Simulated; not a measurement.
System: CsCl (CsCl type), 2 atoms in the cell.

```
Cs Cl
1.0
     4.20000    0.00000    0.00000
     0.00000    4.20000    0.00000
     0.00000    0.00000    4.20000
Cs Cl
1 1
Direct
  0.00000 0.00000 0.00000
  0.50000 0.50000 0.50000
```

Code and potentials: all-electron LAPW. Settings of the plain PBE run: k-mesh 6×6×6 Γ-centred; Fermi–Dirac smearing of 0.02 eV; no spin polarisation; no spin–orbit coupling.

Plain PBE gives:

```yaml
Pressure: 0.06 GPa
Gap_on_the_mesh: 5.03 eV
```

Question: What changes under PBE with spin–orbit coupling?

Answer: The pressure stays at 0.06 GPa; the gap falls by 0.06 eV to 4.97 eV.

Question: What changes under r²SCAN?

Answer: The pressure decreases by 0.767 GPa to -0.703 GPa; the gap rises by 0.77 eV to 5.80 eV.

Semilocal functionals give gaps that mostly lie well below measured ones.
